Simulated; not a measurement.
The calculation used DFT PBE, scalar-relativistic, plane waves, PAW. Settings: cutoff 420 eV, Γ-centred meshes spaced at most about 0.3 Å⁻¹, and about 0.25 Å⁻¹ or finer for metals (2π included), Gaussian smearing. No spin polarisation.

These are static total energies at zero pressure.

**Question.** Which of these relaxed structures of Li3Si2N is the lowest in energy?
A. Space group Cmmm (No. 65), orthorhombic, a = 4.623 Å, b = 8.187 Å, c = 5.140 Å. Li on a site of symmetry mm2 has 1 Li at 2.30 Å, 2 N at 2.58 Å, 2 Si at 2.64 Å and 3 Li at 2.71–2.84 Å; Li on a site of symmetry mmm is surrounded by 2 N at 2.57 Å, 4 Li at 2.71 Å and 4 Si at 3.09 Å; Si has 1 N at 1.71 Å, 2 Si at 2.41 Å, 2 Li at 2.64 Å and 6 Li at 3.09–3.10 Å; N is surrounded by 2 Si at 1.71 Å and 6 Li at 2.57–2.58 Å.
B. Space group R-3m (No. 166), trigonal, a = 4.775 Å, c = 11.752 Å. Around Li lie 2 N at 2.39 Å, 4 Li at 2.39 Å, 2 Si at 2.58 Å and 4 Si at 2.95 Å; Si is surrounded by 1 N at 1.74 Å, 3 Li at 2.58 Å, 3 Si at 2.79 Å and 6 Li at 2.95 Å; N has 2 Si at 1.74 Å and 6 Li at 2.39 Å.
C. Space group P6/mmm (No. 191), hexagonal, a = 4.594 Å, c = 4.333 Å. Li has 4 Li at 2.30 Å and 4 Si at 2.54 Å; Si is surrounded by 6 Li at 2.54 Å, 3 Si at 2.65 Å and 3 N at 2.65 Å; N is surrounded by 6 Si at 2.65 Å (long against covalent radii, as for large ions).

**Answer.** B. The next of these, A, lies 89 meV/atom higher. Counting Li or Si atoms around N (for each partner element, those within 1.25 times its shortest distance or 1.15 times the sum of covalent radii, where it is the nearest in units of that sum or under 1.3; a plus sign parts groups by distance over the sum of covalent radii; the shortest distance is added where it exceeds 1.18 times the sum of covalent radii): B has N 2+6; A has N 2+6; C has N 6 from 2.7 Å. A holds Si–Si chains (shortest 2.41 Å) (bonds between like non-metal atoms; other contacts aren't counted). All come from invented guesses.

Cells relaxed within their symmetry can be saddle points. Some types were kept out of the candidates beforehand, so the set may lack a known form.
